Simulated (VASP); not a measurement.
# SiC: electron-phonon matrix elements along a path, 4 variants

SiC, P6_3mc (no. 186), 4 atoms in the cell. PBEsol, electron-phonon matrix elements; PAW potentials Si, C (PBE set).

| Variation | Matrix elements (ELPH_DECOMPOSE) | Coupling from Gamma to L, over all modes and the final bands (meV) | Coupling from Gamma to M, over all modes and the final bands (meV) | Coupling from Gamma to K, over all modes and the final bands (meV) | Coupling from Gamma to A, over all modes and the final bands (meV) | Final bands summed | Time (s) |
|---|---|---|---|---|---|---|---|
| highest valence state at Gamma | VDPR | 391 | 391 | 388 | 499 | 8 | 948 |
| lowest conduction state at Gamma | VDPR | 214 | 235 | 314 | 330 | 4 | 949 |
| highest valence state at Gamma, pseudo matrix elements | VDQ | 415 | 415 | 408 | 544 | 8 | 948 |
| lowest conduction state at Gamma, pseudo matrix elements | VDQ | 214 | 228 | 302 | 330 | 4 | 949 |

Limits: The force constants come from a small supercell; values that sum over different numbers of final bands can't be compared.

## Input of the first row

INCAR.step1:
```
PREC = Accurate
ENCUT = 520
EDIFF = 1E-8
LREAL = F
LASPH = T
LWAVE = F
LCHARG = F
ALGO = Normal
NELM = 100
ISMEAR = 0
SIGMA = 0.01
EFERMI = MIDGAP
GGA = PS
IBRION = 2
ISIF = 3
NSW = 60
EDIFFG = -0.001
```

INCAR.step2, as INCAR.step1 but for:
```
- IBRION = 2
- ISIF = 3
- NSW = 60
- EDIFFG = -0.001
+ LEPSILON = T
```

INCAR.step3:
```
PREC = Accurate
ENCUT = 520
EDIFF = 1E-6
LREAL = F
LASPH = T
LWAVE = F
LCHARG = F
ALGO = Normal
NELM = 100
ISMEAR = 0
SIGMA = 0.01
EFERMI = MIDGAP
GGA = PS
IBRION = 6
NFREE = 2
POTIM = 0.015
NSW = 1
ELPH_POT_GENERATE = T
ELPH_POT_LATTICE = 3.0775021624 0.0000000000 0.0000000000 -1.5387510812 2.6651950528 0.0000000000 0.0000000000 0.0000000000 5.0504676077
PHON_DIELECTRIC = 7.03636 0.00000 0.00000 0.00000 7.03636 0.00000 0.00000 0.00000 7.40750
PHON_BORN_CHARGES = 2.66267 0.00000 0.00000 0.00000 2.66267 0.00000 0.00000 0.00000 2.86575 2.66267 0.00000 0.00000 0.00000 2.66267 0.00000 0.00000 0.00000 2.86575 -2.66267 0.00000 0.00000 0.00000 -2.66267 0.00000 0.00000 0.00000 -2.86575 -2.66267 0.00000 0.00000 0.00000 -2.66267 0.00000 0.00000 0.00000 -2.86575
KPAR = 4
```

INCAR.step4:
```
PREC = Accurate
ENCUT = 520
EDIFF = 1E-8
LREAL = F
LASPH = T
LWAVE = F
LCHARG = F
ALGO = Normal
NELM = 100
ISMEAR = 0
SIGMA = 0.01
EFERMI = MIDGAP
GGA = PS
ELPH_RUN = T
ELPH_DRIVER = MELS
ELPH_DECOMPOSE = VDPR
ELPH_SELFEN_IKPT = 1
ELPH_SELFEN_BAND_START = 1
ELPH_SELFEN_BAND_STOP = 8
ELPH_NBANDS = 8
ELPH_IGNORE_IMAG_PHONONS = T
```

KPOINTS.step1:
```
k-points
0
Gamma
  11 11 6
```

KPOINTS.step2:
```
k-points
0
Gamma
  12 12 7
```

KPOINTS.step3:
```
Automatic mesh
0
Gamma
  3 3 2
  0 0 0
```

KPOINTS.step4:
```
k-points
0
Gamma
  7 7 4
```

KPOINTS_ELPH:
```
path GMKGALHA,LM,KH
11
line-mode
reciprocal
 0.0000000000  0.0000000000  0.0000000000  G
 0.5000000000  0.0000000000  0.0000000000  M

 0.5000000000  0.0000000000  0.0000000000  M
 0.3333333333  0.3333333333  0.0000000000  K

 0.3333333333  0.3333333333  0.0000000000  K
 0.0000000000  0.0000000000  0.0000000000  G

 0.0000000000  0.0000000000  0.0000000000  G
[... 7 lines left out ...]

 0.3333333333  0.3333333333  0.5000000000  H
 0.0000000000  0.0000000000  0.5000000000  A

 0.5000000000  0.0000000000  0.5000000000  L
 0.5000000000  0.0000000000  0.0000000000  M

 0.3333333333  0.3333333333  0.0000000000  K
 0.3333333333  0.3333333333  0.5000000000  H
```

POSCAR.step1:
```
SiC
1.0
    3.0760000000      0.0000000000      0.0000000000
   -1.5380000000      2.6638941420      0.0000000000
    0.0000000000      0.0000000000      5.0480000000
Si C
2 2
Direct
    0.6666666667      0.3333333333      0.5000000000
    0.3333333333      0.6666666667      0.0000000000
    0.6666666667      0.3333333333      0.8850000000
    0.3333333333      0.6666666667      0.3850000000
```

POSCAR.step2:
```
Si C
 1.0000000000000000
     3.0775021624055210    0.0000000000000000    0.0000000000000000
    -1.5387510812027605    2.6651950528037345    0.0000000000000000
     0.0000000000000000   -0.0000000000000000    5.0504676077162873
 Si  C
   2   2
Direct
  0.6666666667000030  0.3333333332999970  0.5045925065803646
  0.3333333332999970  0.6666666667000030  0.0045925065803646
  0.6666666667000030  0.3333333332999970  0.8804074934196332
  0.3333333332999970  0.6666666667000030  0.3804074934196334
```

POSCAR.step3:
```
Si C
 1.0000000000000000
     6.1550043248110420    0.0000000000000000    0.0000000000000000
    -3.0775021624055210    5.3303901056074690    0.0000000000000000
     0.0000000000000000    0.0000000000000000   10.1009352154325747
 Si  C
  16  16
Direct
  0.3333333333500015  0.1666666666499985  0.2522962532901823
  0.3333333333500015  0.1666666666499985  0.7522962532901821
  0.3333333333500015  0.6666666666499985  0.2522962532901823
  0.3333333333500015  0.6666666666499985  0.7522962532901821
  0.8333333333500014  0.1666666666499985  0.2522962532901823
  0.8333333333500014  0.1666666666499985  0.7522962532901821
  0.8333333333500015  0.6666666666499985  0.2522962532901823
  0.8333333333500015  0.6666666666499985  0.7522962532901821
  0.1666666666499985  0.3333333333500015  0.0022962532901823
  0.1666666666499985  0.3333333333500015  0.5022962532901821
  0.1666666666499985  0.8333333333500014  0.0022962532901823
  0.1666666666499985  0.8333333333500014  0.5022962532901821
  0.6666666666499984  0.3333333333500015  0.0022962532901823
  0.6666666666499984  0.3333333333500015  0.5022962532901821
  0.6666666666499984  0.8333333333500014  0.0022962532901823
  0.6666666666499984  0.8333333333500014  0.5022962532901821
  0.3333333333500015  0.1666666666499985  0.4402037467098166
  0.3333333333500015  0.1666666666499985  0.9402037467098167
  0.3333333333500015  0.6666666666499985  0.4402037467098166
  0.3333333333500015  0.6666666666499985  0.9402037467098167
  0.8333333333500014  0.1666666666499985  0.4402037467098166
  0.8333333333500014  0.1666666666499985  0.9402037467098167
  0.8333333333500015  0.6666666666499985  0.4402037467098166
  0.8333333333500015  0.6666666666499985  0.9402037467098167
  0.1666666666499985  0.3333333333500015  0.1902037467098167
  0.1666666666499985  0.3333333333500015  0.6902037467098165
  0.1666666666499985  0.8333333333500014  0.1902037467098167
  0.1666666666499985  0.8333333333500014  0.6902037467098165
  0.6666666666499984  0.3333333333500015  0.1902037467098167
  0.6666666666499984  0.3333333333500015  0.6902037467098165
  0.6666666666499984  0.8333333333500014  0.1902037467098167
  0.6666666666499984  0.8333333333500014  0.6902037467098165
```

Commands (each step's output is kept before the next begins):
```
cat potpaw_PBE.64/Si/POTCAR potpaw_PBE.64/C/POTCAR > POTCAR
cp INCAR.step1 INCAR
cp KPOINTS.step1 KPOINTS
cp POSCAR.step1 POSCAR
mpirun -np 4 vasp_std > vasp.out
cp CONTCAR POSCAR
cp INCAR.step2 INCAR
cp KPOINTS.step2 KPOINTS
cp POSCAR.step2 POSCAR
mpirun -np 4 vasp_std > vasp.out
cp INCAR.step3 INCAR
cp KPOINTS.step3 KPOINTS
cp POSCAR.step3 POSCAR
mpirun -np 4 vasp_std > vasp.out
cp CONTCAR_ELPH POSCAR
cp INCAR.step4 INCAR
cp KPOINTS.step4 KPOINTS
mpirun -np 4 vasp_std > vasp.out
```

Changes of the last row against the first:
```
(step 4)
- ELPH_DECOMPOSE = VDPR
- ELPH_SELFEN_BAND_STOP = 8
- ELPH_NBANDS = 8
+ ELPH_DECOMPOSE = VDQ
+ ELPH_SELFEN_BAND_STOP = 12
+ ELPH_NBANDS = 12
```

VASP 6.6.1 took 948 s on 4 cores (Intel Xeon Platinum 8559C (Emerald Rapids)), a shared host.
